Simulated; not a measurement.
Theory: DFT PBE, scalar-relativistic, plane waves, PAW. All cells share a 420 eV cutoff and Γ-centred k meshes spaced about 0.3 Å⁻¹ or finer (0.25 for metals, 2π included). No spin polarisation.

These are static total energies at zero pressure.

Compare these two cells of TiMo4, each relaxed at this level.

A.

```
CELL_PARAMETERS angstrom
0.00000 2.26232 11.11789
1.57727 0.00000 11.11789
1.57727 2.26232 0.00000
ATOMIC_POSITIONS crystal
Ti 0.00000 0.00000 0.00000
Mo 0.79984 0.79984 0.20016
Mo 0.20016 0.20016 0.79984
Mo 0.60101 0.60101 0.39899
Mo 0.39899 0.39899 0.60101
```

B.

```
CELL_PARAMETERS angstrom
2.22896 1.28689 4.57867
-2.22896 1.28689 4.57867
0.00000 -2.57378 4.57867
ATOMIC_POSITIONS crystal
Ti 0.00000 0.00000 0.00000
Mo 0.20381 0.20381 0.20381
Mo 0.59830 0.59830 0.59830
Mo 0.79619 0.79619 0.79619
Mo 0.40170 0.40170 0.40170
```

Problem. Which arrangement of the elements on these sites is preferred, and by what margin?

Solution. B is lower, by 89 meV/atom. The two share one framework of sites and differ in which element sits where. A has Ti and Mo ordered on bcc sites, space group Fmmm (No. 69), 15.9 Å³/atom and no gap on its mesh; B has Ti and Mo ordered on bcc sites, space group R-3m (No. 166), 15.8 Å³/atom and no gap. Counting all near atoms (those within 1.25 times the shortest distance at each site; a plus sign parts nearer from farther groups), A and B both have Ti 8+6, Mo 8+6. Both come from trial cells of a structure search.

Trial moments fell under 0.15 μB along the way in Fmmm and R-3m; another start might hold them. With atoms moved at random, B came back. A had no clear such test and can be a saddle point.

Wall times, where recorded: PBE single point (2 runs, 5 atoms), 25 to 42 s each on one thread; PBE cell relaxation (2 runs, 5 atoms), 3.5 to 5.4 min each on one thread; PBE phonon run, 7.5 min on 3 threads. They ran on Arm Neoverse V2. Launch command of the longest: `dft run input.yaml --threads 3 --pin off --max-ram 7680MiB --backend cpu --events-out ev --progress --plain --runs-dir out`. Each time covers all that its run computed. The hosts were shared, so the times are rough. The program was a development build.
